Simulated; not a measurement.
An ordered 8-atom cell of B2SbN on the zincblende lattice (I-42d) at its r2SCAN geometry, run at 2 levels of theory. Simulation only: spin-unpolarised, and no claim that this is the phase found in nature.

The r2SCAN input:
```yaml
crystal:
  lattice:
    - [-2.2639374661, 2.2639374661, 4.3093743741]
    - [2.2639374661, -2.2639374661, 4.3093743741]
    - [2.2639374661, 2.2639374661, -4.3093743741]
  atoms:
    - { symbol: "N", position: [0.0, 0.0, 0.0] }
    - { symbol: B, position: [0.625, 0.7282017044, 0.6032017044] }
    - { symbol: "N", position: [0.25, 0.75, 0.5] }
    - { symbol: B, position: [0.9782017044, 0.375, 0.1032017044] }
    - { symbol: Sb, position: [0.5, 0.5, 0.0] }
    - { symbol: B, position: [0.125, 0.0217982956, 0.3967982956] }
    - { symbol: Sb, position: [0.75, 0.25, 0.5] }
    - { symbol: B, position: [0.2717982956, 0.875, -0.1032017044] }
kpoints:
  mp_grid: { grid: [8, 8, 8] }
  band_path:
    path:
      - [0.0, 0.0, 0.0]
      - [0.0, 0.0, 0.5]
      - [0.25, 0.25, 0.25]
      - [0.0, 0.5, 0.0]
      - [0.5, 0.5, -0.5]
      - [0.3189986212, 0.6810013788, -0.3189986212]
      - [-0.3189986212, 0.3189986212, 0.3189986212]
      - [-0.1379972425, 0.1379972425, 0.5]
      - [0.5, 0.5, -0.1379972425]
      - [0.234375, -0.234375, 0.234375]
      - [-0.101562, -0.101562, 0.101562]
    npoints: 1
hamiltonian:
  xc: r2scan
scf:
  occupations: { method: fixed }
  n_extra_bands: 6
output:
  forces: true
  stress: true
  eigenvalues: true
```

Main results, then, where recorded, the levels near the gap in eV from the Fermi energy (columns number the bands from 0), one row a point of the path (Γ, X, P, N, M, S, S₀, R, G, S₀–Γ (0.27), Γ–M (0.20)):
```
Crystal: 8 atoms, lattice volume = 88.349 Å³
Symmetry: 8 space group operations
Space group: I-42d (ITA 122)
```
```
Basis set: ecut = 500 eV, 2291 PW (Γ)
k-points: 59 of 512 (time reversal used)
SCF 1 converged in 7 iterations: F = -14390.956335 eV  dr2 = 1.28e-8
Free energy (F): -14390.956335 eV
Fermi energy:    11.905790 eV
--- Forces (eV/Å), atoms counted from 1 ---
  atom   1  N       0.00000      0.00000      0.00000
  atom   2  B       0.00310      0.00000      0.00000
  atom   3  N       0.00000      0.00000      0.00000
  atom   4  B       0.00000      0.00310      0.00000
  atom   5  Sb      0.00000      0.00000      0.00000
  atom   6  B     -0.00310      0.00000      0.00000
  atom   7  Sb      0.00000      0.00000      0.00000
  atom   8  B       0.00000    -0.00310      0.00000
--- Stress (GPa, compression-positive) ---
        0.030334       0.000000       0.000000
        0.000000       0.030334       0.000000
        0.000000       0.000000      -0.044690
  P = ⅓ Tr σ = 0.0053 GPa (0.053 kbar)
```
```tsv
band_22	band_23	band_24	band_25	band_26	band_27	band_28
-3.532	-0.529	-0.529	-0.462	1.581	1.661	3.923
-1.725	-1.725	-0.371	-0.371	2.664	2.664	5.307
-1.314	-1.314	-1.181	-1.181	3.064	3.064	4.850
-3.491	-2.567	-1.744	-0.161	3.102	4.250	4.276
-2.137	-2.137	-0.686	-0.686	2.382	2.382	2.992
-3.013	-2.281	-1.202	-0.312	2.291	3.402	4.290
-3.013	-2.281	-1.202	-0.312	2.291	3.402	4.290
-1.767	-1.767	-0.800	-0.800	3.040	3.040	5.252
-1.767	-1.767	-0.800	-0.800	3.040	3.040	5.252
-3.716	-2.100	-1.197	0.017	2.563	3.585	4.564
-3.449	-0.700	-0.627	-0.627	1.493	1.929	4.078
```

r2SCAN gives an indirect gap of 1.47 eV, from S₀–Γ (0.27 of the way from S₀) to Γ–M (0.25 of the way from Γ); the least direct gap is 2.04 eV at Γ.

Task: In the first input these blocks are replaced (the band path and keys that only write files left aside):
```yaml
kpoints:
  mp_grid: { grid: [4, 4, 4] }
hamiltonian:
  xc: hse06
```
What comes out?

Result:
```
Basis set: ecut = 420 eV, 1703 PW (Γ)
k-points: 13 of 64 (time reversal used)
SCF 1 stopped early in 4 iterations: F = -14357.299358 eV  dr2 = 7.33e-5
Exchange kernel: α = 0.2500, screened, ω = 0.2079 Å⁻¹, Wigner–Seitz truncation, v(0) = 1043.3265 eV·Å³, q-mesh 4×4×4
SCF 2 stopped early in 6 iterations: F = -14366.015526 eV  dr2 = 2.28e-6
hybrid outer 1: dexx = +1.645e-2 eV, tail = 5.53e-5 eV
SCF 3 converged in 4 iterations: F = -14366.015394 eV  dr2 = 1.04e-9
hybrid outer 2: dexx = +6.248e-7 eV, tail = 9.24e-9 eV, Δε = 9.74e-4 eV, ΔF = 2.58e-3 eV/Å
Free energy (F): -14366.015394 eV
Fermi energy:    11.538928 eV
--- Forces (eV/Å), atoms counted from 1 ---
  atom   1  N       0.00000      0.00000      0.00000
  atom   2  B       0.09452      0.00000      0.00000
  atom   3  N       0.00000      0.00000      0.00000
  atom   4  B       0.00000      0.09452      0.00000
  atom   5  Sb      0.00000      0.00000      0.00000
  atom   6  B     -0.09452      0.00000      0.00000
  atom   7  Sb      0.00000      0.00000      0.00000
  atom   8  B       0.00000    -0.09452      0.00000
--- Stress (GPa, compression-positive) ---
       -3.259984       0.000000       0.000000
        0.000000      -3.259984       0.000000
        0.000000       0.000000      -3.851507
  P = ⅓ Tr σ = -3.4572 GPa (-34.572 kbar)
```
```tsv
band_22	band_23	band_24	band_25	band_26	band_27	band_28
-3.654	-0.613	-0.613	-0.594	1.983	2.162	4.680
-1.814	-1.814	-0.366	-0.366	3.234	3.234	5.951
-1.388	-1.388	-1.178	-1.178	3.638	3.638	5.510
-3.647	-2.678	-1.778	-0.172	3.624	4.818	4.856
-2.207	-2.207	-0.654	-0.654	2.836	2.836	3.516
-3.150	-2.350	-1.256	-0.312	2.773	3.938	4.892
-3.150	-2.350	-1.256	-0.312	2.773	3.938	4.892
-1.849	-1.849	-0.820	-0.820	3.619	3.619	5.877
-1.849	-1.849	-0.820	-0.820	3.619	3.619	5.877
-3.917	-2.196	-1.236	0.014	3.086	4.162	5.141
-3.569	-0.820	-0.704	-0.704	1.935	2.399	4.786
```
HSE06 gives an indirect gap of 1.92 eV, from S₀–Γ (0.27 of the way from S₀) to Γ–M (0.20 of the way from Γ); the least direct gap is 2.58 eV at Γ. With the atoms held, the mean pressure is -3.5 GPa (compression positive). (The program warns that its thresholds are loose for a hybrid's stress.)

The hybrids run on coarser meshes, which limits their stresses and small splittings of levels.

Totals of different functionals can't be compared.

No spin-orbit coupling is included; it can move band edges with weight on the heavy atoms by tenths of an eV.

The meshes of the hybrids are coarse, so their gaps aren't converged to the digits shown.

Run times: 5 timed runs behind this (inputs of 8 atoms) took 17 s to 4.3 min of wall time each (median 85 s), on 4 threads of Intel Xeon at 2.5 GHz (Skylake/Cascade Lake). For example: r2SCAN single point, 23 s; r2SCAN relaxation, 85 s; HSE06 single point, 4.3 min. Launch command: `dft run input.yaml --threads 4 --pin off --max-ram 6451MiB --backend cpu --events-out ev --progress --plain --runs-dir out`. Each time covers all that its run computed. The hosts were shared with other jobs. The program was a development build.
